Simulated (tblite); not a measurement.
# GFN1-xTB (tblite) on TlBiSe2: a test of settings

Aim: start from a run with usual settings and see what each changed setting does to the results.

Program: tblite 0.8.0. Level of theory: GFN1-xTB (tblite), atoms fixed, no spin polarisation. These are calculated values, not measurements.

### Step 1. The structure to begin with

The structure is trigonal, space group R-3m (No. 166). Conventional cell: a = 4.278 Å, b = 4.278 Å, c = 22.816 Å, α = 90.00°, β = 90.00°, γ = 120.00°. Tl (site symmetry -3m) is surrounded by 6 Se at 3.28 Å. Bi (site symmetry -3m) is surrounded by 6 Se at 2.97 Å. Around Se (site symmetry 3m) lie 3 Bi at 2.97 Å and 3 Tl at 3.28 Å.

As a file:

```xyz
4
Lattice="2.1392 1.2350 7.6053 -2.1392 1.2350 7.6053 0.0000 -2.4701 7.6053" Properties=species:S:1:pos:R:3 pbc="T T T"
Tl    2.1392    1.2350    7.6053
Bi    0.0000    0.0000   11.4080
Se    0.0000    0.0000    5.4493
Se    0.0000    0.0000   17.3667
```

The structure type (I-III-VI2 or I-V-VI2 ordering on rocksalt lattice) is imposed and need not be the compound's stable one.

### Step 2. The reference run

The input, run.py:

```python
import json
from ase import Atoms
from ase.build import make_supercell
from ase.units import Bohr, GPa, Hartree
from tblite.interface import Calculator

atoms = Atoms(['Tl', 'Bi', 'Se', 'Se'],
              cell=[[2.13915579, 1.23504217, 7.60532077], [-2.13915579, 1.23504217, 7.60532077], [0.0, -2.47008434, 7.60532077]],
              scaled_positions=[[1.0, 0.0, 0.0], [0.5, 0.5, 0.5], [0.238835018, 0.238835018, 0.238835018], [0.761164982, 0.761164982, 0.761164982]],
              pbc=True)
cluster = make_supercell(atoms, [[3, -3, 0], [0, 3, -3], [1, 1, 1]])
calc = Calculator('GFN1-xTB', cluster.numbers, cluster.positions / Bohr, lattice=cluster.cell[:] / Bohr, periodic=cluster.pbc)
calc.set('temperature', 0.02 / Hartree)
calc.set('max-iter', 150)
res = calc.singlepoint()
levels = res.get('orbital-energies') * Hartree
nv = round(res.get('orbital-occupations').sum() / 2)
cells = len(cluster) // len(atoms)
out = {'energy_per_cell': res.get('energy') * Hartree / cells, 'homo': levels[nv - 1], 'lumo': levels[nv],
       'stress': (-res.get('virial') * Hartree / cluster.get_volume() / GPa).tolist(), 'charges': res.get('charges')[:len(atoms)].tolist(), 'electrons': 2 * nv / cells}
json.dump(out, open('results.json', 'w'))
for key, value in out.items():
    print(key, value)
```

The run is started by

```console
$ python run.py
```

Log:

```text
------------------------------------------------------------
  cycle        total energy    energy error   density error
------------------------------------------------------------
      1     -267.4373644399  -2.6656445E+02   7.8812001E-01
      2     -261.6002527353   5.8371117E+00   7.5766780E-01
      3     -277.1326839002  -1.5532431E+01   2.7706116E-01
      4     -278.6702770502  -1.5375931E+00   2.8311169E-02
      5     -278.6208244012   4.9452649E-02   5.5161018E-02
      6     -278.6738820636  -5.3057662E-02   1.5891345E-02
      7     -278.6749157525  -1.0336889E-03   1.1769093E-02
      8     -278.6781574297  -3.2416772E-03   8.9044345E-03
      9     -278.6797210943  -1.5636647E-03   3.0593561E-04
     10     -278.6797230806  -1.9862595E-06   2.4025430E-04
     11     -278.6797221492   9.3140022E-07   1.5226874E-04
     12     -278.6797241222  -1.9730178E-06   5.2309580E-05
     13     -278.6797241761  -5.3846804E-08   1.8746424E-05
------------------------------------------------------------

 total:                                   6.809 sec
energy_per_cell -280.8615389525453
homo -7.561084937981909
lumo -7.337669052016978
stress [[-6.007018938278975, 6.731183800546973e-06, -5.472517820937338e-07], [6.731183800550527e-06, -6.007010983449805, -5.623950163491663e-07], [-5.472517820982204e-07, -5.623950163154054e-07, -7.307033795475845]]
charges [0.027900659530774696, 0.5386103962564599, -0.28322145546800376, -0.28325142703501743]
electrons 20.0
```

It took 8 s on 1 thread of Arm Neoverse N1, shared host; peak memory 0.16 GiB.

Gap 0.22 eV; pressure -6.4 GPa. The 108 atoms of the cluster fold only a few k-points onto the zone centre, so gap and energy may not be converged in the cluster's size.

### Step 3. Change: accuracy = 0.01

Edit run.py of step 2 so:

```diff
@@ -14,2 +14,3 @@
 calc.set('max-iter', 150)
+calc.set('accuracy', 0.01)
 res = calc.singlepoint()
```

The run is started by

```console
$ python run.py
```

Log:

```text
------------------------------------------------------------
  cycle        total energy    energy error   density error
------------------------------------------------------------
      1     -267.4373644399  -2.6656445E+02   7.8812001E-01
      2     -261.6002527353   5.8371117E+00   7.5766780E-01
      3     -277.1326839002  -1.5532431E+01   2.7706116E-01
      4     -278.6702770502  -1.5375931E+00   2.8311169E-02
      5     -278.6208244012   4.9452649E-02   5.5161018E-02
      6     -278.6738820636  -5.3057662E-02   1.5891345E-02
      7     -278.6749157525  -1.0336889E-03   1.1769093E-02
      8     -278.6781574297  -3.2416772E-03   8.9044345E-03
      9     -278.6797210943  -1.5636647E-03   3.0593561E-04
     10     -278.6797230806  -1.9862595E-06   2.4025430E-04
     11     -278.6797221492   9.3140022E-07   1.5226874E-04
     12     -278.6797241222  -1.9730178E-06   5.2309580E-05
     13     -278.6797241761  -5.3846804E-08   1.8746424E-05
     14     -278.6797242279  -5.1890879E-08   8.3518601E-06
     15     -278.6797242311  -3.1234322E-09   2.6092821E-06
     16     -278.6797242313  -2.8256864E-10   2.7632995E-07
     17     -278.6797242314  -4.4906301E-12   1.6163526E-07
------------------------------------------------------------

 total:                                   8.119 sec
energy_per_cell -280.8615390082792
homo -7.561011997015293
lumo -7.337635837580604
stress [[-6.006947822027456, 6.725943257816649e-06, -5.46469798080519e-07], [6.725943257810324e-06, -6.006939873313853, -5.623603044278968e-07], [-5.46469798088491e-07, -5.623603043860034e-07, -7.306936783796449]]
charges [0.027909610612013802, 0.5386180378458127, -0.2832720200408898, -0.28325647653035396]
electrons 20.0
```

It took 9.3 s on 1 thread of Arm Neoverse N1, shared host; peak memory 0.16 GiB.

Against the reference run the gap moves by 0.00 eV and the energy by 0.0 meV/atom.

### Step 4. Change: accuracy = 10.0

Edit run.py of step 3 so:

```diff
@@ -14,3 +14,3 @@
 calc.set('max-iter', 150)
-calc.set('accuracy', 0.01)
+calc.set('accuracy', 10.0)
 res = calc.singlepoint()
```

The run is started by

```console
$ python run.py
```

Log:

```text
------------------------------------------------------------
  cycle        total energy    energy error   density error
------------------------------------------------------------
      1     -267.4373645030  -2.6656445E+02   7.8812001E-01
      2     -261.6002508873   5.8371136E+00   7.5766783E-01
      3     -277.1326836703  -1.5532433E+01   2.7706118E-01
      4     -278.6702770629  -1.5375934E+00   2.8311191E-02
      5     -278.6208244935   4.9452569E-02   5.5160989E-02
      6     -278.6738820931  -5.3057600E-02   1.5891340E-02
      7     -278.6749157830  -1.0336899E-03   1.1769089E-02
      8     -278.6781574574  -3.2416744E-03   8.9044349E-03
      9     -278.6797211220  -1.5636646E-03   3.0593561E-04
     10     -278.6797231082  -1.9862644E-06   2.4025437E-04
     11     -278.6797221768   9.3139994E-07   1.5226867E-04
------------------------------------------------------------

 total:                                   5.637 sec
energy_per_cell -280.8615369376842
homo -7.560680012849235
lumo -7.337180362038089
stress [[-6.006858100301663, 6.682229793817545e-06, -5.452377946084734e-07], [6.682229793821105e-06, -6.0068502014548635, -5.684593880913926e-07], [-5.452377947616616e-07, -5.684593880889982e-07, -7.306268678043389]]
charges [0.028095059011672863, 0.5383207769294911, -0.2831558451728772, -0.2834824022810568]
electrons 20.0
```

Run time: 6.8 s. Hardware: 1 thread of Arm Neoverse N1, shared host; peak memory 0.16 GiB.

Against the reference run the gap moves by 0.00 eV and the energy by 0.0 meV/atom.

### Step 5. Change: mixer-damping = 0.7

Edit run.py of step 4 so:

```diff
@@ -14,3 +14,3 @@
 calc.set('max-iter', 150)
-calc.set('accuracy', 10.0)
+calc.set('mixer-damping', 0.7)
 res = calc.singlepoint()
```

The run is started by

```console
$ python run.py
```

Log:

```text
------------------------------------------------------------
  cycle        total energy    energy error   density error
------------------------------------------------------------
      1     -267.4373644399  -2.6656445E+02   7.8812001E-01
      2     -175.3161580046   9.2121206E+01   1.9339958E+00
      3     -274.6450092143  -9.9328851E+01   3.8703576E-01
      4     -277.9905759838  -3.3455668E+00   1.6800207E-01
      5     -278.6718090505  -6.8123307E-01   1.8042839E-02
      6     -278.6448363804   2.6972670E-02   1.5164727E-02
      7     -278.6708820976  -2.6045717E-02   9.6328397E-03
      8     -278.6784259518  -7.5438542E-03   3.9784715E-03
      9     -278.6794489256  -1.0229738E-03   2.8874937E-03
     10     -278.6796522550  -2.0332935E-04   1.2468547E-03
     11     -278.6797003880  -4.8133025E-05   7.3697205E-04
     12     -278.6797237287  -2.3340752E-05   1.2286119E-04
     13     -278.6797238076  -7.8820563E-08   5.6921667E-05
     14     -278.6797241941  -3.8659346E-07   3.3777876E-05
     15     -278.6797242169  -2.2776021E-08   2.0714648E-05
     16     -278.6797242310  -1.4105581E-08   3.2215220E-06
------------------------------------------------------------

 total:                                   7.716 sec
energy_per_cell -280.86153900795097
homo -7.561026219300238
lumo -7.337649136665076
stress [[-6.006952154545075, 6.7279298366142325e-06, -5.46627310029576e-07], [6.727929836600941e-06, -6.006944203529195, -5.622168368721856e-07], [-5.466273099202137e-07, -5.622168368761804e-07, -7.306964431205001]]
charges [0.02790333894923691, 0.5386214643402782, -0.2832717878073763, -0.2832548578450805]
electrons 20.0
```

Run time: 8.8 s. Hardware: 1 thread of Arm Neoverse N1, shared host; peak memory 0.16 GiB.

Against the reference run the gap moves by 0.00 eV and the energy by 0.0 meV/atom.

### Step 6. Change: charge = 2.0

Edit run.py of step 5 so:

```diff
@@ -11,6 +11,5 @@
 cluster = make_supercell(atoms, [[3, -3, 0], [0, 3, -3], [1, 1, 1]])
-calc = Calculator('GFN1-xTB', cluster.numbers, cluster.positions / Bohr, lattice=cluster.cell[:] / Bohr, periodic=cluster.pbc)
+calc = Calculator('GFN1-xTB', cluster.numbers, cluster.positions / Bohr, lattice=cluster.cell[:] / Bohr, charge=2.0, periodic=cluster.pbc)
 calc.set('temperature', 0.02 / Hartree)
 calc.set('max-iter', 150)
-calc.set('mixer-damping', 0.7)
 res = calc.singlepoint()
```

The run is started by

```console
$ python run.py
```

Log:

```text
------------------------------------------------------------
  cycle        total energy    energy error   density error
------------------------------------------------------------
      1     -267.3864186159  -2.6651350E+02   7.6570105E-01
      2     -260.8555861525   6.5308325E+00   7.5303234E-01
      3     -276.4033904124  -1.5547804E+01   2.8352907E-01
      4     -278.0289008257  -1.6255104E+00   5.5613800E-02
      5     -278.0710901361  -4.2189310E-02   1.4057197E-02
      6     -278.0558828315   1.5207305E-02   1.1649321E-02
      7     -278.0697929882  -1.3910157E-02   1.1420833E-02
      8     -278.0741114768  -4.3184886E-03   5.6965661E-03
      9     -278.0748345712  -7.2309436E-04   6.7815188E-04
     10     -278.0748496155  -1.5044295E-05   3.4444139E-04
     11     -278.0748588616  -9.2461189E-06   2.5458476E-04
     12     -278.0748603033  -1.4417450E-06   4.6158993E-05
     13     -278.0748603322  -2.8864747E-08   2.7778356E-05
     14     -278.0748603822  -4.9965706E-08   5.4802189E-06
------------------------------------------------------------

 total:                                   7.238 sec
energy_per_cell -280.2519396122652
homo -9.712195487671325
lumo -8.899019243512106
stress [[-6.714787712990601, 2.3275498830851212e-05, -1.165216045833306e-06], [2.3275498830833712e-05, -6.714760598088298, -4.183821894920257e-07], [-1.1652160458785434e-06, -4.183821894458875e-07, -7.555862397755684]]
charges [0.011171362838023224, 0.5628927425513366, -0.2500208138619133, -0.24999337928480048]
electrons 19.925925925925927
```

It took 8.4 s on 1 thread of Arm Neoverse N1, shared host; peak memory 0.16 GiB.

A charged periodic cell is another system, so nothing is compared.

### Step 7. Change: cluster = 1x1x1

Edit run.py of step 6 so:

```diff
@@ -10,4 +10,4 @@
               pbc=True)
-cluster = make_supercell(atoms, [[3, -3, 0], [0, 3, -3], [1, 1, 1]])
-calc = Calculator('GFN1-xTB', cluster.numbers, cluster.positions / Bohr, lattice=cluster.cell[:] / Bohr, charge=2.0, periodic=cluster.pbc)
+cluster = make_supercell(atoms, [[1, -1, 0], [0, 1, -1], [1, 1, 1]])
+calc = Calculator('GFN1-xTB', cluster.numbers, cluster.positions / Bohr, lattice=cluster.cell[:] / Bohr, periodic=cluster.pbc)
 calc.set('temperature', 0.02 / Hartree)
```

The run is started by

```console
$ python run.py
```

Log:

```text
------------------------------------------------------------
  cycle        total energy    energy error   density error
------------------------------------------------------------
      1     -27.71301783330  -2.7616027E+01   1.0300118E+00
      2     -27.31018891593   4.0282892E-01   1.2040836E+00
      3     -30.09887001815  -2.7886811E+00   1.1652115E-01
      4     -30.10894734355  -1.0077325E-02   7.5498954E-02
      5     -30.11496371520  -6.0163717E-03   1.6314209E-02
      6     -30.11073772322   4.2259920E-03   1.5030177E-02
      7     -30.11621057508  -5.4728519E-03   2.7068364E-03
      8     -30.11613927006   7.1305016E-05   2.5403336E-03
      9     -30.11608150609   5.7763972E-05   2.3014265E-03
     10     -30.11623408727  -1.5258118E-04   5.5092247E-04
     11     -30.11623529502  -1.2077582E-06   1.4696366E-04
     12     -30.11623552831  -2.3328491E-07   4.2911556E-05
     13     -30.11623553041  -2.0964634E-09   2.4513280E-05
     14     -30.11623553221  -1.8076634E-09   8.6806926E-06
------------------------------------------------------------

 total:                                   0.257 sec
energy_per_cell -273.1681702226075
homo -9.0403425237351
lumo -8.272637258601755
stress [[11.740178840143544, -0.00028972657431871533, 6.736941390618948e-06], [-0.0002897265743185296, 11.73984417821029, 3.3499520267823107e-06], [6.7369413906677926e-06, 3.3499520265913704e-06, -1.0876329339741664]]
charges [0.2313174555744658, 0.4546256304486489, -0.3429754229502308, -0.34299416740846267]
electrons 20.0
```

It took 1.4 s on 1 thread of Arm Neoverse N1, shared host; peak memory 0.095 GiB.

Against the reference run the gap moves by +0.54 eV and the energy by +1923.3 meV/atom. One cell at the zone centre alone can't describe the crystal.

### Step 8. Results

| change | ends | gap (eV) | energy (meV/atom) | pressure (GPa) | time |
| --- | --- | --- | --- | --- | --- |
| none | converged | 0.22 | 0 | -6.4 | 8 s |
| accuracy = 0.01 | converged | 0.00 | 0.0 | 0.0 | 9.3 s |
| accuracy = 10.0 | converged | 0.00 | 0.0 | 0.0 | 6.8 s |
| mixer-damping = 0.7 | converged | 0.00 | 0.0 | 0.0 | 8.8 s |
| charge = 2.0 | converged | – | – | – | 8.4 s |
| cluster = 1x1x1 | converged | +0.54 | +1923.3 | +13.9 | 1.4 s |

The first row holds values, the others changes from it. Keys are the program's: temperature in eV (tblite) or K (CP2K), cutoffs in Ry, CUTOFP in Å. Among the numerical settings, cluster = 1x1x1 moves the energy most (+1923.3 meV/atom). The changed runs test settings; they are no properties of the crystal.
